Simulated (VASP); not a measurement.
Cr3B4:

```
Cr B
1.0
     4.03286    0.00000    0.00000
    -2.01643    3.49256    0.00000
     0.00000    0.00000    5.58761
Cr B
3 4
Direct
  0.50000 0.00000 0.00000
  0.00000 0.50000 0.00000
  0.50000 0.50000 0.00000
  0.00000 0.00000 0.75375
  0.00000 0.00000 0.24625
  0.00000 0.00000 0.50000
  0.00000 0.00000 0.00000
```

The cell was built by a generator and needn't be a form met in nature.

* Program: VASP 6.6.1
* Task: relaxation of cell and atoms
* Functional: PBE
* Potentials or basis: VASP PAW PBE potentials, release 64 (Cr_pv, B)
* Cutoff: 520 eV
* k mesh: 5 × 5 × 3
* Occupations: gaussian, width 0.15 eV
* Spin: collinear spin, ferromagnetic start
* Starting moments: [3.0, 3.0, 3.0, 0.0, 0.0, 0.0, 0.0] μB

At the start: pressure 65.7 GPa; volume 11.24 Å³/atom.

**Question.** Where does the relaxation end?

**Answer.** Over 15 steps the energy falls by 650.8 meV/atom and the volume is 15.27 Å³/atom (+35.8 %); space group P6/mmm (No. 191, to 0.05 Å); moment 1.27 μB per cell.

The path:
| step | energy change (eV) | largest force (eV/Å) | pressure (GPa) | volume (Å³) |
| --- | --- | --- | --- | --- |
| 1 | 0.0000 | 1.5998 | 65.73 | 78.70 |
| 2 | 1.0411 | 1.4720 | -16.24 | 143.71 |
| 3 | -4.3504 | 1.6263 | 8.10 | 100.42 |
| 4 | -4.4402 | 1.8897 | -2.66 | 109.53 |
| 5 | -4.4806 | 1.8230 | 0.54 | 106.40 |
| 6 | -4.4806 | 1.8171 | 1.61 | 105.79 |
| 7 | -4.4637 | 2.1189 | -0.62 | 107.79 |
| 8 | -4.5536 | 0.0489 | 0.35 | 106.73 |
| 9 | -4.5536 | 0.1000 | -0.95 | 106.75 |
| 10 | -4.5458 | 0.3347 | 1.50 | 105.86 |
| 11 | -4.5545 | 0.1536 | 0.27 | 106.49 |
| 12 | -4.5546 | 0.1731 | -0.67 | 106.50 |
| 13 | -4.5546 | 0.1395 | 0.95 | 106.49 |
| 14 | -4.5542 | 0.0873 | -0.85 | 107.45 |
| 15 | -4.5555 | 0.0544 | -0.08 | 106.91 |

Final structure:
```
Cr B
1.0
     4.44649    0.00000    0.00000
    -2.22324    3.85077    0.00000
     0.00000    0.00000    6.24369
Cr B
3 4
Direct
  0.50000 0.00000 0.00000
  0.00000 0.50000 0.00000
  0.50000 0.50000 0.00000
  0.00000 0.00000 0.75158
  0.00000 0.00000 0.24842
  0.00000 0.00000 0.50000
  0.00000 0.00000 0.00000
```

Caveat: the k mesh is coarse (spacing up to 0.37 Å⁻¹), so the values aren't converged; the volume moved by over 15 % at a fixed basis, so the end points are rough.

The PBE cell relaxation behind this (7 atoms in its input) took 4.2 min on one MPI rank of AMD EPYC 9R14 (Zen 4). The command was `mpirun -np 1 vasp_std > vasp.out`. The host was shared, so the time is rough.
